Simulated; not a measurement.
## YbGePd: input and output

input.yaml

```yaml
crystal:
  lattice:
    - [-2.174182, 3.472658, 3.744122]
    - [4.348363, 0.0, 0.0]
    - [2.174182, 3.472658, -3.744122]
  atoms:
    - { symbol: Ge, position: [0.656, 0.341, 0.974] }
    - { symbol: Ge, position: [0.026, 0.341, 0.344] }
    - { symbol: Pd, position: [0.2275, 0.0057, 0.2161] }
    - { symbol: Pd, position: [0.7839, 0.0057, 0.7725] }
    - { symbol: Yb, position: [0.6371, 0.6371, 0.3629] }
    - { symbol: Yb, position: [0.2077, 0.7077, 0.7923] }
kpoints:
  mp_grid: { grid: [5, 5, 5], shift: [0, 0, 0] }
  band_path:
    path:
      - [0.0, 0.0, 0.0]
      - [-0.5, 0.0, 0.5]
      - [-0.66569922, 0.33139843, 0.66569922]
      - [-0.33430078, 0.66860157, 0.33430078]
      - [0.0, 0.0, 0.0]
      - [-0.46506219, 0.0, -0.46506219]
      - [-0.53493781, 0.0, 0.46506219]
      - [-0.5, 0.0, 0.5]
      - [0.0, 0.0, 0.0]
      - [-0.5, 0.5, 0.5]
      - [-0.75, 0.5, 0.25]
    npoints: 6
magnetization:
  spin_polarized: false
scf:
  occupations: { method: gaussian, width: 0.0375 }
  lower_state_search: "off"
  max_iter: 200
hamiltonian:
  pseudopotentials: { kind: paw }
  xc: r2scan
basis:
  ecutwfc: 500
  fft_grid_basis: typed
output:
  forces: true
  stress: true
  eigenvalues: true
  bader: true
  populations: true
  elf: true
  write_potential: true
  volumetric_format: npy
  dos:
    e_range: [-12, 8]
    de: 0.05
    projected: { site_lists: { Ge: [Ge], Pd: [Pd], Yb: [Yb] } }
checkpoint:
  read: saved_state
```

The run starts from an earlier solution of this cell. 

Excerpt of what it printed:

```
Yb: projections on atomic orbitals take those of the free atom [Kr 4d10] 4f14 5s2 5p6 5d0 6s2, of charge +0.00 (hamiltonian.pseudopotentials.projection_atoms); the dataset's partial waves leave at most 1.5e-4 of an orbital's norm unspanned inside its sphere
Pseudopotentials: kind: paw
Pseudopotential: Ge, paw, valence charge 14, recommended cutoff 500 eV (meta_gga), Ge.paw
Pseudopotential: Pd, paw, valence charge 18, recommended cutoff 500 eV (meta_gga), Pd.paw
Pseudopotential: Yb, paw, valence charge 24, recommended cutoff 500 eV (meta_gga), Yb.paw
Functional definition: r2SCAN
  exchange = r2scan_x(k0 = k0, k1 = k1, a1 = a1)
  correlation = r2scan_c
Crystal: 6 atoms, lattice volume = 113.075 Å³
Basis set: ecut = 500 eV, 2863 PW (Γ), exchange–correlation on 180×128×180 points (64 copies of the dense FFT grid, shifted against one another)
Bands: 68, of which v1, the nominal top of the filled ones, is band 56 counted from 1 (55 counted from 0)
Symmetry: 4 space group operations
Space group: Imm2 (ITA 44), of the structure as read, at distance tolerance 4.8e-5 Å
k-points: 27 of 125 (time reversal used)
Initial density: read from a saved state, or passed on in memory by an earlier SCF of this step, an earlier step, the calling program or the single point that the run made first
Functional: x = r2scan, c = r2scan; τ floored in thin density (d = 2e-4 eV/Å³)
SCF iter   1: F=-50194.4885 eV  Δρ=1.81e-3  dr2=2.84e-3  dr2_τ=2.12e-3
SCF iter   2: F=-50194.4392 eV  Δρ=5.65e-3  dr2=3.94e-2  dr2_τ=9.02e-5  recentre
SCF iter   3: F=-50194.4648 eV  Δρ=4.26e-3  dr2=2.03e-2  dr2_τ=1.06e-4
SCF iter   4: F=-50194.4887 eV  Δρ=1.46e-3  dr2=2.38e-3  dr2_τ=9.23e-5
SCF iter   5: F=-50194.4904 eV  Δρ=8.25e-4  dr2=7.18e-4  dr2_τ=4.35e-5
SCF iter   6: F=-50194.4880 eV  Δρ=1.25e-3  dr2=2.10e-3  dr2_τ=1.36e-5  recentre
SCF iter   7: F=-50194.4906 eV  Δρ=2.91e-4  dr2=1.30e-4  dr2_τ=3.36e-6
SCF iter   8: F=-50194.4884 eV  Δρ=1.15e-3  dr2=1.64e-3  dr2_τ=9.61e-7  recentre
SCF iter   9: F=-50194.4906 eV  Δρ=2.20e-4  dr2=5.67e-5  dr2_τ=2.12e-7
SCF iter  10: F=-50194.4906 eV  Δρ=2.31e-4  dr2=6.87e-5  dr2_τ=1.74e-7
SCF iter  11: F=-50194.4907 eV  Δρ=2.13e-5  dr2=6.65e-7  dr2_τ=1.74e-8
SCF iter  12: F=-50194.4907 eV  Δρ=3.64e-5  dr2=1.46e-6  dr2_τ=7.04e-9
SCF iter  13: F=-50194.4907 eV  Δρ=2.38e-5  dr2=6.90e-7  dr2_τ=4.65e-9
SCF iter  14: F=-50194.4907 eV  Δρ=4.94e-5  dr2=2.99e-6  dr2_τ=2.00e-9  recentre
SCF iter  15: F=-50194.4907 eV  Δρ=3.77e-6  dr2=1.88e-8  dr2_τ=2.82e-10
Free energy (F): -50194.4907 eV
Harris-Foulkes:  -50194.4907 eV  (|F-HF|=6.93e-9)
Internal energy: -50194.4866 eV  (E = F + TS)
E sigma→0 (E₀):  -50194.4886 eV
Entropy (-TS):   -0.0041 eV (-0.682 meV/atom)
Fermi energy:    15.7455 eV
--- Per-component energies (eV) ---
  E_band       = -337.9517
  E_kinetic    = 1982.8045
  E_local      = -18934.9647  (includes V_loc(G=0)·N_el)
  E_nonlocal   = 2342.6688
  E_hartree    = 8182.4644
  E_xc         = -790.6165
  E_vxc        = -1075.3334  (∫ρ·V_xc dr)
  E_paw        = -26328.3926  (= ΣΔE_a)
  E_vpaw       = -1089.9096  (= ΣTr[D̂ρ^β])
  E_aug_tail   = 0.0002  (compensation charges beyond the density's cutoff)
  E_vtau       = 71.8498  (kinetic-family band-sum trace: ∫τ·v_τ [+ j·A + Jᵃ·Aᵃ] dr)
  E_ewald      = -16647.0735
  E_core_change = -1.3773  (= ΣΔE_core)
  E_smearing   = -0.0041  (= −TS)
--- Forces (eV/Å), atoms counted from 1 ---
  atom   1  Ge     0.0000    -0.6302    -0.2099
  atom   2  Ge     0.0000     0.6302    -0.2099
  atom   3  Pd     0.0000    -0.1554     0.2541
  atom   4  Pd     0.0000     0.1554     0.2541
  atom   5  Yb     0.0000     0.0000    -0.4017
  atom   6  Yb     0.0000     0.0000     0.3134
--- Stress (GPa, compression-positive) ---
        3.4548       0.0000       0.0000
        0.0000       2.7122       0.0000
        0.0000       0.0000       2.9262
  P = ⅓ Tr σ = 3.0311 GPa (30.311 kbar)
--- Löwdin populations: 6 sites ---
  site symbol       q [e]
     0     Ge     14.3288
     1     Ge     14.3288
     2     Pd     17.2814
     3     Pd     17.2814
     4     Yb     24.3039
     5     Yb     24.1770
  spilling = 0.0027 (of n_electrons = 112.0000)
```

Total energies depend on the potentials used, so only differences within one code and one set of settings carry meaning.

Origin: a known structure type with other elements, at an estimated volume, so it need not be a known compound. Caveats: no spin polarisation, so a magnetic state may lie lower; the k mesh is coarse if the cell is a metal; f levels without a U or exact exchange are poorly placed.

Cost: the run behind this (6 atoms in its input) took 2.9 min of wall time on one thread (processor not recorded). The program was a development build.
